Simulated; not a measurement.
Method: DFT PBE, scalar-relativistic, plane waves, PAW. Settings: cutoff 420 eV, Γ-centred meshes spaced at most about 0.3 Å⁻¹, and about 0.25 Å⁻¹ or finer for metals (2π included), Gaussian smearing. No spin polarisation in the final relaxations.

Each of these unrelaxed guesses is relaxed in cell and atoms within its symmetry. A guess keeps its type if space group and coordination stay and the shape of the cell changes little (axis ratios within about 15 %, angles within 6°); the volume may change.

1. Sc3As

Space group P4/mmm (No. 123). a = 3.362 Å, b = 3.362 Å, c = 8.779 Å, α = 90.00°, β = 90.00°, γ = 90.00°
```tsv
atom	site	symmetry	x	y	z
Sc	2h	4mm	0.5000	0.5000	0.7655
Sc	1b	4/mmm	0.0000	0.0000	0.5000
As	1a	4/mmm	0.0000	0.0000	0.0000
```

2. Zr4B

Space group P-3m1 (No. 164). a = 2.894 Å, b = 2.894 Å, c = 9.305 Å, α = 90.00°, β = 90.00°, γ = 120.00°
| atom | site | symmetry | x | y | z |
| --- | --- | --- | --- | --- | --- |
| Zr | 2d | 3m. | 0.3333 | 0.6667 | 0.8659 |
| Zr | 2d | 3m. | 0.3333 | 0.6667 | 0.3768 |
| B | 1a | -3m. | 0.0000 | 0.0000 | 0.0000 |

3. MgCd3S4

Space group P4/mmm (No. 123). a = 4.018 Å, b = 4.018 Å, c = 11.364 Å, α = 90.00°, β = 90.00°, γ = 90.00°
```
atom  site  symmetry       x       y       z
  Mg    1b     4/mmm  0.0000  0.0000  0.5000
  Cd    1a     4/mmm  0.0000  0.0000  0.0000
  Cd    2h       4mm  0.5000  0.5000  0.2500
   S    2g       4mm  0.0000  0.0000  0.2500
   S    1d     4/mmm  0.5000  0.5000  0.5000
   S    1c     4/mmm  0.5000  0.5000  0.0000
```

4. HfSi5

Space group P-6m2 (No. 187). a = 3.043 Å, b = 3.043 Å, c = 15.213 Å, α = 90.00°, β = 90.00°, γ = 120.00°
```tsv
atom	site	symmetry	x	y	z
Hf	1e	-6m2	0.6667	0.3333	0.0000
Si	2g	3m.	0.0000	0.0000	0.8412
Si	2i	3m.	0.6667	0.3333	0.6685
Si	1b	-6m2	0.0000	0.0000	0.5000
```

5. Mg3SnN2

Space group I4/mmm (No. 139). a = 5.572 Å, b = 5.572 Å, c = 6.955 Å, α = 90.00°, β = 90.00°, γ = 90.00°
```
atom  site  symmetry       x       y       z
  Mg    4c      mmm. 0.0000  0.5000  0.0000
  Mg    2b     4/mmm  0.0000  0.0000  0.5000
  Sn    2a     4/mmm  0.0000  0.0000  0.0000
   N    4e       4mm  0.0000  0.0000  0.7393
```

**Question.** Which guesses survive the relaxation?

**Answer.** Guesses 2, 3 and 5 keep their type.

| guess | kept | start group | end group | V start (Å³/atom) | V end | b/a and c/a, end over start | nearest neighbours start | nearest neighbours end |
| --- | --- | --- | --- | --- | --- | --- | --- | --- |
| 1 | no | P4/mmm | P4/mmm | 24.8 | 21.0 | 1.00, 0.62 | As 12, Sc 12 | As 10, Sc 10 |
| 2 | yes | P-3m1 | P-3m1 | 13.5 | 20.6 | 1.00, 0.97 | B 6, Zr 3/12 | B 6, Zr 3/12 |
| 3 | yes | P4/mmm | P4/mmm | 22.9 | 20.1 | 1.00, 1.00 | Cd 6, Mg 6, S 6 | Cd 6, Mg 6, S 6 |
| 4 | no | P-6m2 | P-6m2 | 20.3 | 17.5 | 1.00, 0.54 | Hf 12, Si 12 | Hf 8, Si 3/6/8 |
| 5 | yes | I4/mmm | I4/mmm | 18.0 | 24.4 | 1.00, 1.01 | Mg 2/4, N 2, Sn 2 | Mg 2/4, N 2, Sn 2 |

Neighbours count within 15 % of an atom's shortest distance; end groups are read at 0.02 Å (0.05 Å in metals).

These runs have no spin–orbit coupling, which can matter for Hf. Cells relaxed within their symmetry can be saddle points.

In counts of neighbours, a slash parts the counts of unlike sites.

Timing: 5 of the runs behind this (PBE cell relaxation; inputs of 4 to 8 atoms) took 62 to 86 s of wall time each (median 65 s), on one thread of various AMD EPYC and Intel Xeon processors. Launch command: `dft run input.yaml --threads 1 --pin off --max-ram 2560MiB --backend cpu --events-out ev --progress --plain --runs-dir out`. The hosts were shared with other jobs. The program was a development build.
